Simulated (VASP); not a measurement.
Input of a VASP 6.6.1 run:

Contents of INCAR:

```
ALGO     = Normal         # electronic algorithm
EDIFF    = 1E-6           # SCF threshold, eV
ENCUT    = 520            # plane-wave cutoff, eV
GGA      = PE             # functional
ISIF     = 2              # what is computed and relaxed
ISMEAR   = -1             # smearing method
LASPH    = T              # aspherical terms in the spheres
LCHARG   = F              # write CHGCAR
LREAL    = F              # projectors in reciprocal space
LWAVE    = F              # write WAVECAR
NBANDS   = 15             # bands
NELM     = 100            # most SCF steps
PREC     = Accurate       # precision mode
SIGMA    = 0.02           # smearing width, eV
```

The input KPOINTS:

```
k-points
0
Gamma
  6 6 6
```

File POSCAR:

```
RbCl
1.0
    3.9324528238      0.0000000000      0.0000000000
    0.0000000000      3.9324528238      0.0000000000
    0.0000000000      0.0000000000      3.9324528238
Rb Cl
1 1
Direct
    0.0000000000      0.0000000000      0.0000000000
    0.5000000000      0.5000000000      0.5000000000
```

Potentials or basis: VASP PAW PBE potentials, release 64 (Rb_sv, Cl).

Run with:

```console
$ cat potpaw_PBE.64/Rb_sv/POTCAR potpaw_PBE.64/Cl/POTCAR > POTCAR
$ mpirun -np 1 vasp_std > vasp.out
```

Task: What does it give for the band gap on the k mesh?

Result: 4.98 eV, indirect (least direct gap 5.07 eV).

Task: What does it give for the pressure?

Result: 1.0 GPa.

A k mesh can miss the band edges. As with any semilocal functional, this PBE gap is likely too small.

The PBE single point behind this (2 atoms in its input) took 11 s of wall time on one MPI rank of Intel Xeon Platinum 8488C (Sapphire Rapids). The host was shared with other jobs, which can slow a run.
